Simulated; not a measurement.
# CdO (CsCl type): a single-point run

Aim: a sound single-point run of CdO (CsCl type). The structure is shown as the input types it.

Program: an electronic-structure code. Level of theory: DFT, PBE, PAW with the program's default frozen-core files, scalar-relativistic. These are calculated values, not measurements.

1 further run of the same task is left out (set aside as unsound or not needed).

### Step 1. The system as given

The structure is tetragonal, space group P4/mmm (No. 123). Conventional cell: a = 2.918 Å, b = 2.918 Å, c = 2.962 Å, α = 90.00°, β = 90.00°, γ = 90.00°. Around Cd (site symmetry 4/mmm) lie 8 O at 2.54 Å and 6 Cd at 2.92 to 2.96 Å. O (site symmetry 4/mmm) has 8 Cd at 2.54 Å as nearest neighbours.

Coordinates:

```xyz
2
Lattice="2.9180 0.0000 0.0000 0.0000 2.9180 0.0000 0.0000 0.0000 2.9619" Properties=species:S:1:pos:R:3 pbc="T T T"
Cd    0.0000    0.0000    0.0000
O     1.4590    1.4590    1.4809
```

### Step 2. The calculation

Input file input.yaml:

```yaml
crystal:
  lattice:
    - [2.9179802537, 0.0, 0.0]
    - [0.0, 2.9179802537, 0.0]
    - [0.0, 0.0, 2.9618592001]
  atoms:
    - { symbol: Cd, position: [0.0, 0.0, 0.0] }
    - { symbol: O, position: [0.5, 0.5, 0.5] }
kpoints:
  mp_grid: { grid: [1, 1, 1] }
scf:
  occupations: { method: fermi_dirac, width: 0.03 }
  max_iter: 100
hamiltonian:
  xc: pbe
  pseudopotentials: { kind: paw }
output:
  forces: true
  stress: true
  eigenvalues: true
  efg: { contact_densities: true }
```

Run with:

```sh
$ dft run input.yaml --threads 1 --pin off --max-ram 2048MiB --backend cpu --events-out ev --progress --plain --runs-dir out
```

What happens when this is run?

This run ends as converged, with warnings (gradients without spin orbit). It gives a pressure of 35 GPa, which is large; a structure far from rest gives such values too, whatever the setting.

The suspect setting: kpoints.mp_grid.grid is [1, 1, 1]. Band dispersion is ignored when only one k-point is used.

The test: set kpoints.mp_grid.grid to [13, 13, 13].

Run times: of two timed runs behind this (inputs of 2 atoms), the shorter took 1.7 s of wall time and the longer 5 s, on one thread of Arm Neoverse V1. The hosts were shared, and the program was a development build.
